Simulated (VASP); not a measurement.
Crystal: BP.

```xyz
4
Lattice="0.0000 2.8832 4.6499 1.3916 0.0000 4.6499 1.3916 2.8832 0.0000" Properties=species:S:1:pos:R:3 pbc="T T T"
B     1.3916    2.8832    1.6988
B     0.6958    1.4416    4.0237
P     1.3916    2.8832    7.6010
P     0.6958    1.4416    0.6262
```

The cell was built by a generator and needn't be a form met in nature.

```yaml
Program: VASP 6.6.1
Task: relaxation of cell and atoms
Functional: PBE
Potentials_or_basis: VASP PAW PBE potentials, release 64 (B, P)
Cutoff: 600 eV
k_mesh: 8 × 8 × 8
Occupations: gaussian, width 0.1 eV
Spin: no spin polarisation
```

At the start: pressure 40.1 GPa; volume 9.33 Å³/atom.

Question: Where does the relaxation end?

Answer: Over 8 steps the energy falls by 254.7 meV/atom and the volume is 11.10 Å³/atom (+19.0 %); space group Fdd2 (No. 43, to 0.05 Å).

Step by step:
```tsv
step	energy change (eV)	largest force (eV/Å)	pressure (GPa)	volume (Å³)
1	0.0000	0.1480	40.12	37.31
2	-0.4609	0.6930	-18.41	51.22
3	-0.9649	0.6908	-1.45	44.61
4	-0.9651	0.6874	-0.87	44.45
5	-1.0153	0.2161	-0.14	44.55
6	-1.0182	0.0394	-0.36	44.53
7	-1.0182	0.0541	-0.34	44.54
8	-1.0188	0.0195	0.11	44.40
```

Final structure:
```
B P
1.0
     0.00000    3.04844    4.72323
     1.54197    0.00000    4.72323
     1.54197    3.04844    0.00000
B P
2 2
Cartesian
  1.5420 3.0484 1.7524
  0.7710 1.5242 4.1140
  1.5420 3.0484 7.6940
  0.7710 1.5242 0.6092
```

Caveat: the volume moved by over 15 % at a fixed basis, so the end points are rough.

The PBE cell relaxation behind this (4 atoms in its input) took 4.4 min on one MPI rank of Intel Xeon Platinum 8488C (Sapphire Rapids). Command: `mpirun -np 1 vasp_std > vasp.out`. The host was shared with other jobs.
